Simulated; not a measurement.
# BiF5: the cost of one run

Method: DFT PBE+D3(BJ), scalar-relativistic, plane waves, PAW.

## Step 1: The system as given

Symmetry: I4/m, No. 87, tetragonal system. Conventional cell: a = 6.581 Å, b = 6.581 Å, c = 4.229 Å, α = 90.00°, β = 90.00°, γ = 90.00°. Bi (site symmetry 4/m) has 6 F at 1.90 to 2.11 Å as nearest neighbours. F (site symmetry m) has 1 Bi at 1.90 Å as nearest neighbours. F (site symmetry 4/m) is surrounded by 2 Bi at 2.11 Å.

Coordinates:

```xyz
6
Lattice="-3.2905 3.2905 2.1145 3.2905 -3.2905 2.1145 3.2905 3.2905 -2.1145" Properties=species:S:1:pos:R:3 pbc="T T T"
Bi    0.0000    0.0000    0.0000
F    -1.5334    2.5732    2.1145
F     2.5732    1.5334    2.1145
F     4.8239    0.7173    0.0000
F     0.7173    1.7571    0.0000
F     0.0000    0.0000    2.1145
```

Source of the structure: the Crystallography Open Database.

## Step 2: Quick check of gap, pressure and forces

Input file input.yaml:

```yaml
crystal:
  lattice:
    - [-3.2905, 3.2905, 2.1145]
    - [3.2905, -3.2905, 2.1145]
    - [3.2905, 3.2905, -2.1145]
  atoms:
    - { symbol: Bi, position: [0.0, 0.0, 0.0] }
    - { symbol: F, position: [0.891, 0.267, 0.158] }
    - { symbol: F, position: [0.733, 0.891, 0.624] }
    - { symbol: F, position: [0.109, 0.733, 0.842] }
    - { symbol: F, position: [0.267, 0.109, 0.376] }
    - { symbol: F, position: [0.5, 0.5, 0.0] }
basis:
  ecutwfc: 420
kpoints:
  mp_grid: { grid: [6, 6, 6] }
hamiltonian:
  xc: pbe
  dispersion: d3bj
scf:
  occupations: { method: gaussian, width: 0.1 }
output:
  forces: true
  stress: true
  eigenvalues: true
```

Started as:

```bash
> dft run input.yaml --threads 4 --pin off --max-ram 5120MiB --backend cpu --events-out ev --progress --plain --runs-dir out
```

What time and memory should one allow on 4 threads of an x86-64 CPU, shared host?

About 1.4 s, with a peak of 0.48 GiB.
